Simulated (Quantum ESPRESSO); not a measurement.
# NaF (Villiaumite): modes at Γ and the response to a field, part 2 of 4

Aim: the zone-centre modes of NaF (Villiaumite).

Quantum ESPRESSO 7.5; DFT LDA, scalar-relativistic, plane waves, GBRV ultrasoft pseudopotentials.

So far. Step 2 (A first look): A gap of 5.9 eV opens on this mesh, so the crystal is taken as an insulator; the start stands at -3.9 GPa. Step 4 (Ground state): The cell stands at 0.043 GPa, close enough for phonons.

## (5) Zone-centre response

At q = 0 one unit cell holds all displacements; symmetry groups them into irreducible representations that are solved one by one. The response to a field gives ε∞ and the Born charges, which polar modes need.

File ph.in:

```
phonons
&INPUTPH
  prefix = 'x'
  outdir = './tmp'
  fildyn = 'g.dyn'
  tr2_ph = 1.0d-18
  epsil  = .true.
/
0.000000000000 0.000000000000 0.000000000000
```

The run is started by

```
$ OMP_NUM_THREADS=1 mpirun -n 4 ph.x -nk 4 -in ph.in > ph.out
```

Log:

```text
[banners, grids, parts of the stress and lines that vanish by symmetry left out]
[banner, memory and clock lines left out]
Program PHONON v.7.5

     ./tmp/x.save/

     IMPORTANT: XC functional enforced from input :
     Exchange-correlation= PZ
                           (   1   1   0   0   0   0   0)
     Any further DFT definition will be discarded
     Please, verify this is what you really want

     G-vector sticks info

     Reading collected, re-writing distributed wavefunctions in ./tmp/

     Number and degeneracy of irreps per q-point
       N         xq(1)         xq(2)         xq(3)   N irreps
       1   0.000000000   0.000000000   0.000000000       2
        3   3

     Calculation of q =    0.0000000   0.0000000   0.0000000

     phonons

     bravais-lattice index     =            2
     lattice parameter (alat)  =       8.5470  a.u.
     unit-cell volume          =     156.0900 (a.u.)^3
     number of atoms/cell      =            2
     number of atomic types    =            2
     kinetic-energy cut-off    =      55.0000  Ry
     charge density cut-off    =     440.0000  Ry
     convergence threshold     =      1.0E-18
     beta                      =       0.7000
     number of iterations used =            4
     Exchange-correlation= PZ
                           (   1   1   0   0   0   0   0)

     celldm(1)=    8.54696  celldm(2)=    0.00000  celldm(3)=    0.00000
     celldm(4)=    0.00000  celldm(5)=    0.00000  celldm(6)=    0.00000

     crystal axes: (cart. coord. in units of alat)
               a(1) = ( -0.5000  0.0000  0.5000 )
               a(2) = (  0.0000  0.5000  0.5000 )
               a(3) = ( -0.5000  0.5000  0.0000 )

     reciprocal axes: (cart. coord. in units 2 pi/alat)
               b(1) = ( -1.0000 -1.0000  1.0000 )
               b(2) = (  1.0000  1.0000  1.0000 )
               b(3) = ( -1.0000  1.0000 -1.0000 )

     Atoms inside the unit cell:

     Cartesian axes

     site n.  atom      mass           positions (alat units)
        1  Na     22.9898   tau(    1) = (    0.00000    0.00000    0.00000  )
        2  F      18.9984   tau(    2) = (   -0.50000    0.50000    0.50000  )

     Computing dynamical matrix for
                    q = (   0.0000000   0.0000000   0.0000000 )

     49 Sym.Ops. (with q -> -q+G )

     G cutoff =  814.1724  (  24309 G-vectors)     FFT grid: ( 45, 45, 45)
     G cutoff =  407.0862  (   8609 G-vectors)  smooth grid: ( 30, 30, 30)
     number of k points=    29
                       cart. coord. in units 2pi/alat
        k(    1) = (   0.0000000   0.0000000   0.0000000), wk =   0.0039062
        k(    2) = (  -0.1250000   0.1250000  -0.1250000), wk =   0.0312500
        k(    3) = (  -0.2500000   0.2500000  -0.2500000), wk =   0.0312500
        [... further k-points left out ...]

     PseudoPot. # 1 for Na read from file:
     ./pseudo/Na.upf
     Pseudo is Ultrasoft, Zval =  9.0
     Using radial grid of  819 points,  5 beta functions with:
                l(1) =   0
                l(2) =   0
                l(3) =   1
                l(4) =   1
                l(5) =   2
     Q(r) pseudized with  8 coefficients,  rinner =    1.250   1.250   1.250
                                                       1.250   1.250

     PseudoPot. # 2 for F  read from file:
     ./pseudo/F.upf
     Pseudo is Ultrasoft, Zval =  7.0
     Using radial grid of  799 points,  4 beta functions with:
                l(1) =   0
                l(2) =   0
                l(3) =   1
                l(4) =   1
     Q(r) pseudized with  8 coefficients,  rinner =    0.950   0.950   0.950

     Mode symmetry, O_h (m-3m)  point group:

     Electric field:
     Dielectric constant
     Born effective charges as d Force / d E

     Atomic displacements:
     There are    2 irreducible representations

     Representation     1      3 modes -  To be done

     Representation     2      3 modes -  To be done

     Alpha used in Ewald sum =   2.8000

     Electric Fields Calculation

      iter #   1   av.it.:   5.0
      thresh= 1.000E-02 alpha_mix =  0.700 |ddv_scf|^2 =  2.009E-09

      iter #   2   av.it.:  10.3
      thresh= 4.482E-06 alpha_mix =  0.700 |ddv_scf|^2 =  4.717E-11

      iter #   3   av.it.:  10.2
      thresh= 6.868E-07 alpha_mix =  0.700 |ddv_scf|^2 =  1.617E-12

      iter #   4   av.it.:   9.9
      thresh= 1.272E-07 alpha_mix =  0.700 |ddv_scf|^2 =  1.238E-14

      iter #   5   av.it.:  10.6
      thresh= 1.113E-08 alpha_mix =  0.700 |ddv_scf|^2 =  8.891E-18

      iter #   6   av.it.:  10.7
      thresh= 2.982E-10 alpha_mix =  0.700 |ddv_scf|^2 =  1.228E-19

     End of electric fields calculation

          Dielectric constant in cartesian axis

          (       1.926968958       0.000000000      -0.000000000 )
          (       0.000000000       1.926968958       0.000000000 )
          (      -0.000000000       0.000000000       1.926968958 )

          Effective charges (d Force / dE) in cartesian axis without acoustic sum rule applied (asr)

           atom    1  Na    Mean Z*:        1.00112
      Ex  (        1.00112        0.00000        0.00000 )
      Ey  (        0.00000        1.00112       -0.00000 )
      Ez  (        0.00000       -0.00000        1.00112 )
           atom    2  F     Mean Z*:       -0.99609
      Ex  (       -0.99609       -0.00000       -0.00000 )
      Ey  (       -0.00000       -0.99609        0.00000 )
      Ez  (       -0.00000        0.00000       -0.99609 )

          Effective charges Sum: Mean:        0.00503
              0.00503        0.00000        0.00000
              0.00000        0.00503       -0.00000
              0.00000       -0.00000        0.00503

          Effective charges (d Force / dE) in cartesian axis with asr applied:
           atom    1  Na    Mean Z*:        0.99861
      E*x (        0.99861        0.00000        0.00000 )
      E*y (        0.00000        0.99861       -0.00000 )
      E*z (        0.00000       -0.00000        0.99861 )
           atom    2  F     Mean Z*:       -0.99861
      E*x (       -0.99861       -0.00000       -0.00000 )
      E*y (       -0.00000       -0.99861        0.00000 )
      E*z (       -0.00000        0.00000       -0.99861 )

     Representation #   1 modes #   1   2   3

     Self-consistent Calculation

      iter #   1   av.it.:   5.9
      thresh= 1.000E-02 alpha_mix =  0.700 |ddv_scf|^2 =  8.065E-07

      iter #   2   av.it.:  10.6
      thresh= 8.981E-05 alpha_mix =  0.700 |ddv_scf|^2 =  9.263E-10

      iter #   3   av.it.:  10.7
      thresh= 3.043E-06 alpha_mix =  0.700 |ddv_scf|^2 =  4.964E-12

      iter #   4   av.it.:  10.6
      thresh= 2.228E-07 alpha_mix =  0.700 |ddv_scf|^2 =  9.189E-14

      iter #   5   av.it.:  10.4
      thresh= 3.031E-08 alpha_mix =  0.700 |ddv_scf|^2 =  4.766E-17

      iter #   6   av.it.:  11.4
      thresh= 6.904E-10 alpha_mix =  0.700 |ddv_scf|^2 =  1.658E-18

      iter #   7   av.it.:  11.7
      thresh= 1.288E-10 alpha_mix =  0.700 |ddv_scf|^2 =  9.961E-21

     End of self-consistent calculation

     Convergence has been achieved

     Representation #   2 modes #   4   5   6

     Self-consistent Calculation

      iter #   1   av.it.:   6.4
      thresh= 1.000E-02 alpha_mix =  0.700 |ddv_scf|^2 =  1.442E-06

      iter #   2   av.it.:  10.7
      thresh= 1.201E-04 alpha_mix =  0.700 |ddv_scf|^2 =  2.342E-08

      iter #   3   av.it.:  10.9
      thresh= 1.530E-05 alpha_mix =  0.700 |ddv_scf|^2 =  2.878E-11

      iter #   4   av.it.:  11.5
      thresh= 5.365E-07 alpha_mix =  0.700 |ddv_scf|^2 =  5.830E-13

      iter #   5   av.it.:  11.4
      thresh= 7.635E-08 alpha_mix =  0.700 |ddv_scf|^2 =  5.772E-15

      iter #   6   av.it.:  10.6
      thresh= 7.597E-09 alpha_mix =  0.700 |ddv_scf|^2 =  1.428E-17

      iter #   7   av.it.:  11.3
      thresh= 3.779E-10 alpha_mix =  0.700 |ddv_scf|^2 =  5.835E-19

     End of self-consistent calculation

     Convergence has been achieved

     Number of q in the star =    1
     List of q in the star:
          1   0.000000000   0.000000000   0.000000000

          Dielectric constant in cartesian axis

          (       1.926968958       0.000000000      -0.000000000 )
          (       0.000000000       1.926968958       0.000000000 )
          (      -0.000000000       0.000000000       1.926968958 )

          Effective charges (d Force / dE) in cartesian axis without acoustic sum rule applied (asr)

           atom    1  Na    Mean Z*:        1.00112
      Ex  (        1.00112        0.00000        0.00000 )
      Ey  (        0.00000        1.00112       -0.00000 )
      Ez  (        0.00000       -0.00000        1.00112 )
           atom    2  F     Mean Z*:       -0.99609
      Ex  (       -0.99609       -0.00000       -0.00000 )
      Ey  (       -0.00000       -0.99609        0.00000 )
      Ez  (       -0.00000        0.00000       -0.99609 )

          Effective charges Sum: Mean:        0.00503
              0.00503        0.00000        0.00000
              0.00000        0.00503       -0.00000
              0.00000       -0.00000        0.00503

          Effective charges (d Force / dE) in cartesian axis with asr applied:
           atom    1  Na    Mean Z*:        0.99861
      E*x (        0.99861        0.00000        0.00000 )
      E*y (        0.00000        0.99861       -0.00000 )
      E*z (        0.00000       -0.00000        0.99861 )
           atom    2  F     Mean Z*:       -0.99861
      E*x (       -0.99861       -0.00000       -0.00000 )
      E*y (       -0.00000       -0.99861        0.00000 )
      E*z (       -0.00000        0.00000       -0.99861 )

     Diagonalizing the dynamical matrix

     q = (    0.000000000   0.000000000   0.000000000 )

 **************************************************************************
     freq (    1) =      -0.425127 [THz] =     -14.180706 [cm-1]
     freq (    2) =      -0.425127 [THz] =     -14.180706 [cm-1]
     freq (    3) =      -0.425127 [THz] =     -14.180706 [cm-1]
     freq (    4) =       8.313309 [THz] =     277.302131 [cm-1]
     freq (    5) =       8.313309 [THz] =     277.302131 [cm-1]
     freq (    6) =       8.313309 [THz] =     277.302131 [cm-1]
 **************************************************************************

     Mode symmetry, O_h (m-3m)  point group:

     freq (   1-   3) =        -14.2  [cm-1]   --> T_1u G_15  G_4- I
     freq (   4-   6) =        277.3  [cm-1]   --> T_1u G_15  G_4- I
```

It took 38 s on 4 MPI ranks of Arm Neoverse V1, shared host.

Read from the output:

```
miss of the charge sum rule                                       : 0.005030 e
largest acoustic frequency at the zone centre before the sum rule : -14.18 cm⁻¹
highest optical zone-centre mode (no LO-TO term)                  : 277.3 cm⁻¹
lowest optical zone-centre mode                                   : 277.3 cm⁻¹
mean high-frequency dielectric constant                           : 1.927
largest Born charge in size (third of the trace)                  : 1.001 e
```

Born charge (rows field, columns displacement), before the sum rule (e), principal values of the symmetric part by kind of site:

| atom | atoms with these values | low | middle | high | mean |
| --- | --- | --- | --- | --- | --- |
| Na1 | 1 | 1.00 | 1.00 | 1.00 | 1.00 |
| F2 | 1 | -1.00 | -1.00 | -1.00 | -1.00 |

In full for F2:

```
-1.00  0.00  0.00
 0.00 -1.00  0.00
 0.00  0.00 -1.00
```

High-frequency dielectric tensor:

```
1.93 0.00 0.00
0.00 1.93 0.00
0.00 0.00 1.93
```

The acoustic modes at Γ come out as far as 14.2 cm⁻¹ from zero, where they should vanish, a sizeable error of basis and grid; the Born charges miss their sum rule by 0.0050 e, which is good.

## (6) Zone-centre analysis

A rigid shift of the crystal must cost nothing, but grids and finite bases break this; the acoustic sum rule is imposed before the matrix is diagonalised again. With Born charges the intensities follow, and the static dielectric tensor.

File dynmat.in:

```
&INPUT
  fildyn = 'g.dyn'
  asr    = 'simple'
  fileig = 'dynmat.eig'
  lperm  = .true.
/
```

The run is started by

```
$ dynmat.x -in dynmat.in > dynmat.out
```

Log:

```text
[banner, memory and clock lines left out]
Program DYNMAT v.7.5

     Reading Dynamical Matrix from file g.dyn
     ...Force constants read
     ...epsilon and Z* read
     A direction for q was not specified:TO-LO splitting will be absent

     Polarizability (A^3 units)
     multiply by 0.763948 for Clausius-Mossotti correction
         1.706216    0.000000   -0.000000
         0.000000    1.706216    0.000000
        -0.000000    0.000000    1.706216

     IR activities are in (D/A)^2/amu units

# mode   [cm-1]    [THz]      IR
    1     -0.00   -0.0000    0.0000
    2     -0.00   -0.0000    0.0000
    3     -0.00   -0.0000    0.0000
    4    277.68    8.3247    2.2117
    5    277.68    8.3247    2.2117
    6    277.68    8.3247    2.2117

Electronic dielectric permittivity tensor (relative, adimensional)
         1.926969    0.000000   -0.000000
         0.000000    1.926969    0.000000
        -0.000000    0.000000    1.926969

 ... with zone-center polar mode contributions
         4.571877    0.000000    0.000000
         0.000000    4.571877    0.000000
         0.000000    0.000000    4.571877
```

The job ended after 0.45 s (1 thread).

Numbers from this step:

```
highest optical zone-centre mode (no LO-TO term) : 277.7 cm⁻¹
lowest optical zone-centre mode                  : 277.7 cm⁻¹
mean static dielectric constant                  : 4.572
```

Unit eigenvectors of the mass-weighted matrix after the sum rule; no LO-TO term. Modes at Γ, with each element's share of the kinetic energy:

| mode | frequency (cm⁻¹) | symmetry | Na % | F % |
| --- | --- | --- | --- | --- |
| 1 | 0.0 | acoustic | 55 | 45 |
| 2 | 0.0 | acoustic | 55 | 45 |
| 3 | 0.0 | acoustic | 55 | 45 |
| 4 | 277.7 | T1u | 45 | 55 |
| 5 | 277.7 | T1u | 45 | 55 |
| 6 | 277.7 | T1u | 45 | 55 |

Displacements in mode 5 (277.7 cm⁻¹), the largest set to 1:
```
Na1  0.00  0.00 -0.83
F2   0.00  0.00  1.00
```

Degenerate modes summed, no LO-TO term. Lines of the infrared spectrum (strongest = 100):

| position (cm⁻¹) | lines merged | label | IR intensity, relative |
| --- | --- | --- | --- |
| 278 | 3 | T1u | 100 |

Static dielectric tensor (ions relaxed, fixed cell):

```
4.57 0.00 0.00
0.00 4.57 0.00
0.00 0.00 4.57
```

The rule also moves an optical mode by 0.4 cm⁻¹.

## (7) Modes along a direction of q (1 0 0)

A longitudinal polar mode sets up a macroscopic field that stiffens it; the term hangs on the direction from which q goes to zero.

File dynmat.in:

```
&INPUT
  fildyn = 'g.dyn'
  asr    = 'simple'
  fileig = 'dynmat.eig'
  q(1)   = 1.0
  q(2)   = 0.0
  q(3)   = 0.0
/
```

The run is started by

```
$ dynmat.x -in dynmat.in > dynmat.out
```

Log:

```text
[banner, memory and clock lines left out]
Program DYNMAT v.7.5

     Reading Dynamical Matrix from file g.dyn
     ...Force constants read
     ...epsilon and Z* read

     Polarizability (A^3 units)
     multiply by 0.763948 for Clausius-Mossotti correction
         1.706216    0.000000   -0.000000
         0.000000    1.706216    0.000000
        -0.000000    0.000000    1.706216

     IR activities are in (D/A)^2/amu units

# mode   [cm-1]    [THz]      IR
    1     -0.00   -0.0000    0.0000
    2     -0.00   -0.0000    0.0000
    3      0.00    0.0000    0.0000
    4    277.68    8.3247    2.2117
    5    277.68    8.3247    2.2117
    6    427.72   12.8227    2.2117
```

It took 0.45 s on 1 thread.

Numbers from this step:

- highest mode moved by the LO-TO term: 427.7 cm⁻¹

Zone-centre frequencies as printed; negative means imaginary. Modes:

| mode | frequency (cm⁻¹) |
| --- | --- |
| 1 | 0 |
| 2 | 0 |
| 3 | 0 |
| 4 | 277.7 |
| 5 | 277.7 |
| 6 | 427.7 |

The field moves one mode, from 278 to 428 cm⁻¹; the others stay.

## (8) Ground state, volume × 0.94

Bonds stiffen under compression, so frequencies follow the volume; the atoms are not relaxed anew.

File scf.in:

```
&CONTROL
  calculation = 'scf'
  prefix      = 'x'
  outdir      = './tmp'
  pseudo_dir  = './pseudo'
  tprnfor     = .true.
  tstress     = .true.
/
&SYSTEM
  ibrav       = 2
  celldm(1)   = 8.37248418
  nat         = 2
  ntyp        = 2
  ecutwfc     = 55.0
  ecutrho     = 440.0
  occupations = 'fixed'
  nbnd        = 10
/
&ELECTRONS
  conv_thr         = 1.0d-12
  mixing_beta      = 0.7
  electron_maxstep = 100
/
ATOMIC_SPECIES
 Na     22.9898  Na.upf
 F      18.9984  F.upf
ATOMIC_POSITIONS crystal
 Na     0.000000000   0.000000000   0.000000000
 F      0.500000000   0.500000000   0.500000000
K_POINTS automatic
 8 8 8 0 0 0
```

The run is started by

```
$ OMP_NUM_THREADS=1 mpirun -n 4 pw.x -nk 4 -in scf.in > scf.out
```

Log:

```text
[banners, grids, parts of the stress and lines that vanish by symmetry left out]
[banner, memory and clock lines left out]
Program PWSCF v.7.5

[...]
kinetic-energy cutoff     =      55.0000  Ry
     charge density cutoff     =     440.0000  Ry
     scf convergence threshold =      1.0E-12
[...]
Exchange-correlation=  SLA  PZ   NOGX NOGC
                           (   1   1   0   0   0   0   0)
[...]
48 Sym. Ops., with inversion, found
[...]
number of k points=    29
[...]
End of self-consistent calculation
[...]
highest occupied, lowest unoccupied level (ev):     1.4221    8.1321
!    total energy              =    -143.93029661 Ry
[...]
convergence has been achieved in  12 iterations
[...]
atom    1 type  1   force =     0.00000000    0.00000000    0.00000000
     atom    2 type  2   force =     0.00000000    0.00000000    0.00000000
     Total force =     0.000000     Total SCF correction =     0.000000
[...]
total   stress  (Ry/bohr**3)                   (kbar)     P=       44.52
[...]
XML data file, charge density, pseudopotentials, collected wavefunctions
```

Wall time 2.8 s (4 MPI ranks); 11 s of CPU time.

Numbers from this step:

* volume per atom: 10.87 Å³
* pressure: 4.452 GPa
* gap on the k-mesh: 6.710 eV

(Part 2 of 4 ends here.)

[Host names and launcher messages were left out of these logs when they were recorded.]

[Logs are printed without paths, hosts, clocks, repeated set-up lines and the standing remarks that a program may print on its own settings, such as how far it seeks lower states.]

[Hosts, paths, dates, database ids (printed as entryN), source tags and the programs' standing remarks are cut or masked in the printed files.]
